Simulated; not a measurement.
# LuBi: from pressures at one cell to lattice constants

```xyz
2
Lattice="0.0000 3.1177 3.1177 3.1177 0.0000 3.1177 3.1177 3.1177 0.0000" Properties=species:S:1:pos:R:3 pbc="T T T"
Lu    0.0000    0.0000    0.0000
Bi    3.1177    3.1177    3.1177
```

The structure comes from a relaxation in the same program, started in the rocksalt type, and has space group Fm-3m. Whether it is a known phase or the ground state wasn't checked.

Spin–orbit coupling is left out, though it moves levels of the heavy atoms by tenths of an eV or more.

All-electron LAPW, scalar-relativistic.

Numerical set-up: a Γ-centred 10×10×10 k mesh, Fermi–Dirac smearing of 0.08 eV, basis error target 0.5 meV/atom, no spin polarisation.

With PBE, a Birch–Murnaghan fit over five volumes gives V0 = 30.30 Å³/atom, B0 = 54.8 GPa and B0′ = 4.23. At the listed cell (30.30 Å³/atom) the functionals give these pressures:

```csv
functional,P (GPa)
PBE,0.00
LDA,-4.72
PBEsol,-2.75
r²SCAN,-0.98
```

Question: Taking the stiffness at this cell, B = B0 + B0′P = 54.8 GPa, to hold for all functionals, estimate each one's zero-pressure volume for this shape.

Answer: Murnaghan's form from the cell, V0 = V (1 − B0′P/B)^(−1/B0′), gives LDA 28.16, PBEsol 28.95, r²SCAN 29.79 Å³/atom, against 30.30 for PBE; in length, LDA -2.4 %, PBEsol -1.5 %, r²SCAN -0.6 % from PBE. Each functional's own stiffness differs, by 20 to 30 % at times, and the shifts of volume are uncertain by as much.

Question: A second LDA run at V/V(cell) = 0.96 gives -2.69 GPa. Use both LDA points to improve its estimate.

Answer: The mean modulus over that step is −ΔP/Δln V = 50 GPa. A Murnaghan curve with the same B0′ through both points has B0 = 65 GPa and V0 = 27.81 Å³/atom, which replaces the first estimate of 28.16.

Question: A second r²SCAN run at V/V(cell) = 0.96 gives 1.53 GPa. Use both r²SCAN points to improve its estimate.

Answer: The mean modulus over that step is −ΔP/Δln V = 61 GPa. A Murnaghan curve with the same B0′ through both points has B0 = 60 GPa and V0 = 29.80 Å³/atom, which confirms the first estimate of 29.79.

Timing: 10 timed runs behind this (inputs of 2 atoms) needed 15 to 47 s of wall time each (median 26 s), on one thread of Intel Xeon Platinum 8259CL (Skylake/Cascade Lake), where recorded. Launch command of the longest: `dft run input.yaml --threads 1 --pin off --max-ram 2048MiB --backend cpu --events-out ev --progress --plain --runs-dir out`. Some hosts were shared with other jobs. The program was a development build.
